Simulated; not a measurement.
Li2S built on the antifluorite prototype, relaxed with r2SCAN. It is cubic, Fm-3m (No. 225); conventional cell a = 5.691 Å, 15.36 Å³ an atom. Around S lie 8 Li at 2.46 Å; around Li lie 4 S at 2.46 Å.

The axes x, y and z are those of this cell:
```
CELL_PARAMETERS angstrom
0.00000 2.84529 2.84529
2.84529 0.00000 2.84529
2.84529 2.84529 0.00000
ATOMIC_POSITIONS crystal
S 0.00000 0.00000 0.00000
Li 0.25000 0.25000 0.25000
Li 0.75000 0.75000 0.75000
```

Unstrained: PBE gives an indirect gap of 3.389 eV, from Γ to X; the least direct gap is 4.286 eV at Γ. r2SCAN gives an indirect gap of 3.874 eV, from Γ to X; the least direct gap is 4.958 eV at Γ. The HSE06 gap is indirect, 4.335 eV (Γ to X), below the direct gap of 5.342 eV at Γ. Meshes: PBE 8×8×8, r2SCAN 8×8×8, HSE06 6×6×6. Strains are changes of length per length, and xy shears are angles. After each strain the atoms were relaxed again with r2SCAN within the symmetry that the strain leaves, so tilts or polar shifts that break it weren't tested; points keep the names that they have in the unstrained zone. The values are computed, spin-unpolarised, and not measurements.

Task: Estimate what isotropic -4.92 % on every length does to the gap.

Result: PBE: the gap goes from 3.389 to 3.249 eV (-0.140 eV). r2SCAN: the gap goes from 3.874 to 3.740 eV (-0.134 eV). HSE06: the gap goes from 4.335 to 4.202 eV (-0.133 eV). The r2SCAN energy rises by 51.1 meV an atom.

Task: One strain changed the r2SCAN stress by xx -0.58, yy -0.58, zz +0.03 GPa (compression positive) and the gap by -0.038 eV (PBE), -0.040 eV (r2SCAN). Which kind of strain was it, and roughly how large?

Result: Epitaxial +0.6 % in the xy plane, free normal strain -0.30 %. The pattern of the stress gives the kind; the size needs the stiffness, so it is an estimate.

Task: Estimate what xy shear, engineering strain (angle) -5.31 % does to the gap.

Result: PBE: the gap goes from 3.389 to 3.269 eV (-0.120 eV); with r2SCAN the top three valence levels at Γ, degenerate before, become 1+1+1 from the top over 204 meV. r2SCAN: the gap goes from 3.874 to 3.748 eV (-0.126 eV). HSE06: the gap goes from 4.335 to 4.215 eV (-0.120 eV). The r2SCAN energy rises by 4.9 meV an atom.

The meshes of the hybrids are coarse, so their gaps aren't converged to the digits shown.

The splittings at Γ are without spin-orbit coupling, which regroups them where it is of like size or larger.

Wall-clock times with 3 atoms in the input: PBE single point (4 runs), 0.82 to 5.1 s each; r2SCAN single point (4 runs), 1.8 to 6.7 s each; HSE06 single point (3 runs), 42 s to 2.4 min each. They ran on 2 to 4 threads of Arm Neoverse V1 (where recorded). Launch command of the longest: `dft run input.yaml --threads 4 --pin off --max-ram 3686MiB --backend cpu --events-out ev --progress --plain --runs-dir out`. Each time covers all that its run computed. Some hosts were shared, and the program was a development build.
